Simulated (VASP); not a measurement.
VASP 6.6.1 run: GeSe

INCAR

```
PREC = Accurate
LWAVE = .FALSE.
LASPH = .TRUE.
IBRION = -1
ISIF = 2
ENCUT = 520
ISMEAR = -1
SIGMA = 0.02
NBANDS = 17
NELM = 96
NSW = 0
EDIFF = 1E-7
LCHARG = .FALSE.
GGA = PE
IVDW = 12
LREAL = .FALSE.
```

KPOINTS

```
KPOINTS created by Atomic Simulation Environment
0
Gamma
8 8 8
0 0 0
```

POSCAR

```
Ge Se
 1.0000000000000000
     0.0000000000000000    2.9233261879999999    2.9233261879999999
     2.9233261879999999    0.0000000000000000    2.9233261879999999
     2.9233261879999999    2.9233261879999999    0.0000000000000000
 Ge  Se
   1   1
Cartesian
  0.0000000000000000  0.0000000000000000  0.0000000000000000
  2.9233261879999999  2.9233261879999999  2.9233261879999999
```

The recommended PBE PAW datasets give the neutral cell 20 valence electrons.

Command

```
mpirun -np 1 vasp_std
```

Task: How does this run end, and what does it give?

Result: It converged. Results: gap between bands v and c on the k mesh 0.22 eV; least direct gap on the k mesh 0.22 eV; pressure -5.4 GPa. Band v is the last that the valence electrons fill when counted band by band, and c is the next.

OSZICAR

```
N       E                     dE             d eps       ncg     rms          rms(c)
DAV:   1     0.114424270207E+03    0.11442E+03   -0.10121E+04  1102   0.229E+03
DAV:   2     0.603105611379E+01   -0.10839E+03   -0.10388E+03  1066   0.435E+02
DAV:   3    -0.812663158522E+01   -0.14158E+02   -0.14054E+02  1089   0.101E+02
DAV:   4    -0.852876095285E+01   -0.40213E+00   -0.40190E+00  1261   0.168E+01
DAV:   5    -0.853414133827E+01   -0.53804E-02   -0.53800E-02  1151   0.234E+00    0.261E+00
DAV:   6    -0.837522482397E+01    0.15892E+00   -0.45887E-01  1391   0.396E+00    0.147E+00
DAV:   7    -0.837752276693E+01   -0.22979E-02   -0.60174E-02  1106   0.118E+00    0.817E-01
DAV:   8    -0.838007938896E+01   -0.25566E-02   -0.94580E-03  1271   0.106E+00    0.166E-01
DAV:   9    -0.837970671538E+01    0.37267E-03   -0.16934E-03  1400   0.416E-01    0.528E-02
DAV:  10    -0.837977928788E+01   -0.72572E-04   -0.16684E-04  1183   0.103E-01    0.195E-02
DAV:  11    -0.837978308238E+01   -0.37945E-05   -0.18008E-05  1323   0.602E-02    0.331E-03
DAV:  12    -0.837978331166E+01   -0.22927E-06   -0.17959E-06  1339   0.175E-02    0.853E-04
DAV:  13    -0.837978322048E+01    0.91176E-07   -0.15427E-07  1022   0.440E-03
   1 F= -.90625607E+01 E0= -.90625528E+01  d E =-.159324E-04
```

Standard output (part)

```
POSCAR found type information on POSCAR GeSe
 POSCAR found :  2 types and       2 ions
 LDA part: xc-table for (Slater+PW92), standard interpolation
 POSCAR, INCAR and KPOINTS ok, starting setup
 WAVECAR not read
 entering main loop
```

On sound settings PBE gives a gap of 0.22 eV on its mesh and a pressure of -4.5 GPa for the intended cell.

The VASP run behind this (2 atoms in its input) took 15 s of wall time on one MPI rank of Intel Xeon Platinum 8488C. The host was shared, so the time is rough.
